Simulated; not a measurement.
## Stability checks on a candidate for Ga2O3

The structure comes from a generated guess, relaxed at this level; another structure or a mixture of phases may lie lower.

All numbers below come from DFT PBE, scalar-relativistic, plane waves, PAW. Settings of the last relaxation (5-atom cell): 420 eV, 10×8×8 k points, Gaussian smearing of 0.02 eV, no spin polarisation.

```cif
data_structure
_symmetry_space_group_name_H-M 'Amm2'
_symmetry_Int_Tables_number 38
_cell_length_a 3.0933
_cell_length_b 3.9701
_cell_length_c 9.6041
_cell_angle_alpha 90.000
_cell_angle_beta 90.000
_cell_angle_gamma 90.000
_cell_volume 117.94
loop_
_atom_site_label
_atom_site_type_symbol
_atom_site_symmetry_multiplicity
_atom_site_Wyckoff_symbol
_atom_site_fract_x
_atom_site_fract_y
_atom_site_fract_z
_atom_site_occupancy
Ga1 Ga 2 a 0.00000 0.00000 0.10099 1
Ga2 Ga 2 b 0.50000 0.50000 0.28175 1
O1 O 2 a 0.00000 0.50000 0.16124 1
O2 O 2 b 0.50000 0.50000 0.47388 1
O3 O 2 b 0.50000 0.00000 0.24223 1
```

Energies over the elements count from the elements' standard structures at the same level (O₂ as a molecule), with no fitted energy shifts.

Problem. These tests were run: energy against the elements; random kick, then relaxation without symmetry; phonons on a 2×2×2 q mesh; elastic tensor. What do they show?

Solution.

| test | result |
| --- | --- |
| energy against the elements | −1.759 eV/atom |
| random kick, then relaxation without symmetry | returns |
| phonons on a 2×2×2 q mesh | no imaginary mode on the mesh, but the interpolation dips to 10i cm⁻¹ between its points |
| elastic tensor | least eigenvalue 34 GPa |

It fails none of these tests outright. Other phases of the system weren't compared here, so this isn't yet thermodynamic stability. Undecided within the accuracy: phonons on a 2×2×2 q mesh.

The kick test ran on a coarse mesh. The run for the phonons used a 10×8×8 k mesh. The run for the elastic tensor used a 10×8×8 k mesh.

Wall times, where recorded: PBE single point (2 runs, 5 atoms), 3.2 to 14 s each; PBE cell relaxation (3 runs, 5 atoms), 9.8 to 99 s each; PBE elastic-constant run (5 atoms), 21 min; PBE phonon run, 36 min. They ran on one thread of Intel Xeon 6975P-C (Granite Rapids). Launch command: `dft run input.yaml --threads 1 --pin off --max-ram 2560MiB --backend cpu --events-out ev --progress --plain --runs-dir out`. The times give a sense of scale, and aren't a controlled comparison. The hosts were shared, so the times are rough. The program was a development build.
